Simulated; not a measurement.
Input

```yaml
crystal:
  lattice:
    - [0.0, 2.4071007743, 2.4071007743]
    - [2.4071007743, 0.0, 2.4071007743]
    - [2.4071007743, 2.4071007743, 0.0]
  atoms:
    - { symbol: Sb, position: [0.0, 0.0, 0.0] }
hamiltonian:
  xc: revpbe
  pseudopotentials:
    kind: paw
    paw:
      Sb: "pseudopotentials/Sb.paw"
basis:
  ecutwfc: 420
  fft_grid_basis: typed
kpoints:
  mp_grid: { grid: [18, 18, 18], shift: [0, 0, 0] }
magnetization:
  spin_polarized: false
scf:
  occupations: { method: fermi_dirac, width: 0.1 }
output:
  write_density: true
  write_potential: true
  elf: true
  volumetric_format: npy
```

Output

```
Engine: dft, aarch64-unknown-linux-gnu
Pseudopotentials: kind: paw
Pseudopotential: Sb, paw, valence charge 15, recommended cutoff 420 eV (normal) 
Functional definition: revPBE
  parameter kappa = 1.245
  parameter beta = 0.06672455060314922
  exchange = pbe_x(kappa = kappa, mu = beta*pi^2/3)
  correlation = pbe_c(beta = beta)
Crystal: 1 atoms, lattice volume = 27.894 Å³
Basis set: ecut = 420 eV, 537 PW (Γ)
Bands: 12, of which v1, the nominal top of the filled ones, is band 8 counted from 1 (7 counted from 0)
Symmetry: 48 space group operations
Space group: Fm-3m (ITA 225), of the structure as read, at distance tolerance 3.0e-5 Å
k-points: 195 of 5832
Non-local potential: Sb, projectors of the file, l = 0: 2, l = 1: 2, l = 2: 2, l = 3: 2
PAW form: soft (Blöchl's): semilocal exchange-correlation on the pseudo side does not see the compensation charge
PAW frozen core: Sb, regenerated for the run's functional, and the local potential with it (the file was generated under x = pbe(κ = 0.804, μ = 0.2195149727645171), c = pbe(β = 0.06672455060314922))
PAW one-centre angular grid: Sb, 590 points (default); XC on 64 Gauss nodes
Initial density: superposition of atomic densities (neutral atoms: chi_scale 0, normalization atom), corrected by the library's trained network
Initial wavefunctions: pseudopotential atomic-orbital guess
Functional: x = revpbe(κ = 1.245, μ = 0.2195149727645171), c = pbe(β = 0.06672455060314922)
SCF iter   1: F=—  HF=-6490.353510 eV  |F-HF|=—  |Δ(HF+E_count)|=         —  Δρ=2.09e-3  dr2=5.67e-4  ethr=1.77e-3  ⟨swp⟩=5.0  Hψ=13629  notcnv=0
SCF iter   2: F=—  HF=-6490.353002 eV  |F-HF|=—  |Δ(HF+E_count)|=   5.07e-4  Δρ=9.33e-4  dr2=2.03e-4  ethr=3.78e-6  ⟨swp⟩=2.0  Hψ=5146  notcnv=0
SCF iter   3: F=—  HF=-6490.353017 eV  |F-HF|=—  |Δ(HF+E_count)|=   1.45e-5  Δρ=3.76e-4  dr2=2.35e-5  ethr=1.35e-6  ⟨swp⟩=1.3  Hψ=2477  notcnv=0
SCF iter   4: F=—  HF=-6490.353023 eV  |F-HF|=—  |Δ(HF+E_count)|=   6.04e-6  Δρ=4.89e-5  dr2=7.39e-7  ethr=1.57e-7  ⟨swp⟩=2.1  Hψ=2889  notcnv=0
iter 5 did not close the SCF: its close was put off for the readings that it lacked (scf_convergence_deferred on its scf_iter line)
SCF iter   5: F=-6490.353023 eV  HF=-6490.353023 eV  |F-HF|=9.43e-8  |Δ(HF+E_count)|=   1.47e-7  Δρ=1.53e-5  dr2=8.57e-8  ethr=4.92e-9  ⟨swp⟩=2.0  Hψ=3748  notcnv=0
SCF iter   6: F=-6490.353023 eV  HF=-6490.353023 eV  |F-HF|=3.70e-9  |Δ(HF+E_count)|=   5.11e-8  Δρ=3.32e-6  dr2=2.98e-9  ethr=5.71e-10  ⟨swp⟩=2.3  Hψ=9093  notcnv=0
SCF 1 converged in 6 iterations: F = -6490.353023 eV  dr2 = 2.98e-9
SCF converged after 6 iterations
Free energy (F): -6490.353023 eV
Harris-Foulkes:  -6490.353023 eV  (|F-HF|=3.70e-9)
Internal energy: -6490.329782 eV  (E = F + TS)
E sigma→0 (E₀):  -6490.341403 eV
Entropy (-TS):   -0.023241 eV (-23.241 meV/atom)
Fermi energy:    11.224218 eV
--- Per-component energies (eV) ---
  E_band       = -151.418069
  E_kinetic    = 205.672793
  E_local      = -1460.596878  (includes V_loc(G=0)·N_el)
  E_nonlocal   = 360.939364
  E_hartree    = 665.315029
  E_xc         = -138.294923
  E_vxc        = -95.725645  (∫ρ·V_xc dr)
  E_paw        = -4580.569980  (= ΣΔE_a)
  E_vpaw       = -492.340559  (= ΣTr[D̂ρ^β])
  E_aug_tail   = -0.000001  (compensation charges beyond the density's cutoff)
  E_ewald      = -1542.788274
  E_core_change = -0.006912  (= ΣΔE_core)
  E_smearing   = -0.023241  (= −TS)
  E_closure    = 0.000000  (closes the sum)
  Σ components = -6490.353023   (vs F -6490.353023, Δ=0.00e0)
--- Band table (eV; the first three rows and the last of 195) ---
  k-point 0: bands = ["-18.1609", "-18.1609", "-18.1609", "-18.1289", "-18.1289", "-1.4530", "16.2846", "16.2846", "16.2846", "21.3451", "21.5124", "21.5124"]
  k-point 1: bands = ["-18.1606", "-18.1597", "-18.1597", "-18.1289", "-18.1289", "-1.3938", "15.7027", "16.2078", "16.2078", "20.5726", "21.6514", "21.6514"]
  k-point 2: bands = ["-18.1598", "-18.1567", "-18.1567", "-18.1284", "-18.1284", "-1.2168", "14.3649", "16.0051", "16.0051", "20.0655", "22.0049", "22.0049"]
  k-point 194: bands = ["-18.1497", "-18.1489", "-18.1297", "-18.1124", "-18.0831", "3.8530", "7.8148", "8.5473", "9.8234", "20.0511", "21.1052", "23.0807"]
```

Cost: the run behind this took 1.7 s of wall time on 2 threads (processor not recorded). The program was a development build.
